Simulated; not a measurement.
# A free layer of SnPb

One table from this session's results is given with a row withheld; the runs are named, their logs left out.

Method: DFT PBE+D3(BJ), scalar-relativistic, plane waves, PAW.

2 further runs of the same task are left out: 2 set aside as unsound or not needed.

### The starting structure

The structure is trigonal, space group P3m1 (No. 156). Conventional cell: a = 4.774 Å, b = 4.774 Å, c = 28.000 Å, α = 90.00°, β = 90.00°, γ = 120.00°. Sn (site symmetry 3m) is surrounded by 3 Pb at 2.90 Å. Pb (site symmetry 3m) has 3 Sn at 2.90 Å as nearest neighbours.

Structure file:

```xyz
2
Lattice="4.7744 0.0000 0.0000 -2.3872 4.1347 0.0000 0.0000 0.0000 28.0000" Properties=species:S:1:pos:R:3 pbc="T T T"
Sn    0.0000    2.7565   14.4536
Pb    2.3872    1.3782   13.5464
```

The sheet was relaxed beforehand at this level: -17929.8882 eV a cell, work function 4.25 eV (top face), 4.07 eV (bottom face).

Set-up of the first run:

Along c the cell is not periodic, so the sheet has no images above or below.

Input file input.yaml:

```yaml
crystal:
  lattice:
    - [4.7743571389, 0.0, 0.0]
    - [-2.3871785695, 4.1347145691, 0.0]
    - [0.0, 0.0, 28.0]
  atoms:
    - { symbol: Sn, position: [0.3333333333, 0.6666666667, 0.51619884] }
    - { symbol: Pb, position: [0.6666666667, 0.3333333333, 0.48380116] }
  periodic: [true, true, false]
basis:
  ecutwfc: 420
kpoints:
  mp_grid: { grid: [12, 12, 1] }
  band_path:
    path:
      - [0, 0, 0]
      - [0.5, 0, 0]
      - [0.333333333333, 0.333333333333, 0]
      - [0, 0, 0]
    npoints: 16
hamiltonian:
  xc: pbe
  dispersion: d3bj
scf:
  occupations: { method: gaussian, width: 0.1 }
output:
  forces: true
  stress: true
  eigenvalues: true
  populations: true
  dos: { projected: true, de: 0.02, nscf_kmesh: { grid: [24, 24, 1] } }
  bader: true
```

Among the steps run: Electronic structure of the layer; Biaxial strain: +2 %; -2 % Biaxial strain; +4 % Biaxial strain; Biaxial strain: -4 %; +7 % Biaxial strain.

One of the session's tables, all rows but one given; the rest of the session is left out.

It belongs to the step «Response to biaxial strain». 

| strain (%) | energy (meV/cell) | thickness (Å) |
| --- | --- | --- |
| -4 | 60.7 | 1.066 |
| -2 | ? | ? |
| 0 | 0.0 | 0.907 |
| +2 | 14.4 | 0.863 |
| +4 | 58.7 | 0.833 |
| +7 | 170.8 | 0.796 |

**Question.** Estimate the row for strain (%) = -2.

Worked estimate for «energy (meV/cell)». A straight line through the neighbours (-4, 60.7) and (0, 0.0) gives 60.7 + (0.0 − 60.7) × (-2 + 4) / (0 + 4) = 30.4; a parabola fitted to 3 rows on both sides gives 15.4.

As computed: energy (meV/cell): 12.8; thickness (Å): 0.974. In «energy (meV/cell)» the line misses by +17.6 and the parabola by +2.6.

Limits of these values: Warnings in the runs' records: stress scf threshold loose.

Timing: 8 of the runs behind this (inputs of 2 atoms) needed 38 s to 1.8 min of wall time each (median 46 s), on one thread (processor not recorded). Of these: PBE+D3(BJ) relaxation (5 runs), 38 to 55 s each; PBE+D3(BJ) single point, 54 s; PBE+D3(BJ) cell relaxation, 1.8 min. This isn't a like-for-like benchmark. The program was a development build.
